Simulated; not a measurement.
All numbers below come from DFT PBE, scalar-relativistic, plane waves, PAW. Settings: cutoff 420 eV, Γ-centred meshes spaced at most about 0.3 Å⁻¹, and about 0.25 Å⁻¹ or finer for metals (2π included), Gaussian smearing. No spin polarisation in the final relaxations.

Temperature and zero-point effects are left out.

Two relaxed structures of HfSi5:

A. Space group P6/mmm (No. 191), hexagonal, a = 5.012 Å, c = 4.285 Å. Hf has 6 Si at 2.89 Å and 12 Si at 3.30 Å; around Si on a site of symmetry mmm lie 8 Si at 2.51–2.59 Å and 4 Hf at 3.30 Å; around Si on a site of symmetry -6m2 lie 6 Si at 2.59 Å, 3 Hf at 2.89 Å and 3 Si at 2.89 Å.

B. Space group I4/mmm (No. 139), tetragonal, a = 4.597 Å, c = 10.476 Å. Hf is surrounded by 8 Si at 2.70 Å and 4 Si at 3.25 Å; Si on a site of symmetry 2mm has 1 Si at 2.40 Å, 2 Hf at 2.70 Å and 3 Si at 2.70–2.83 Å; Si on a site of symmetry 4/mmm is surrounded by 8 Si at 2.70 Å and 4 Hf at 3.25 Å.

Question: Which form is favoured at zero pressure, and by what margin per atom?

Answer: They are level within the accuracy (2 meV/atom apart, with B the lower in these runs). A has the CaCu5 type, space group P6/mmm (No. 191), 15.5 Å³/atom and no gap on its mesh; B has space group I4/mmm (No. 139), 18.4 Å³/atom and no gap. Counting Si atoms around Hf (those within 1.25 times the shortest such distance or 1.15 times the sum of covalent radii; a plus sign parts nearer from farther groups), A has Hf 6+12 and B has Hf 8+4. A holds Si–Si bonds in all directions (shortest 2.51 Å); B holds Si–Si pairs (shortest 2.40 Å). Even the lower one lies +0.30 eV/atom against the reference forms of the elements (uncorrected), so neither is stable at this level. Both come from invented guesses. A third cell relaxed alike, in P-6m2, lies 202 meV/atom below the lower of the two.

For metals, differences of a few meV/atom aren't resolved. Spin–orbit coupling, which can matter for Hf, is left out. Cells relaxed within their symmetry can be saddle points.

Run times: 3 of the runs behind this (PBE cell relaxation; inputs of 6 atoms) took 72 s to 2.3 min of wall time each, on one thread of AMD EPYC 7R32 (Zen 2). Launch command: `dft run input.yaml --threads 1 --pin off --max-ram 2560MiB --backend cpu --events-out ev --progress --plain --runs-dir out`. The hosts were shared, so the times are rough. The program was a development build.
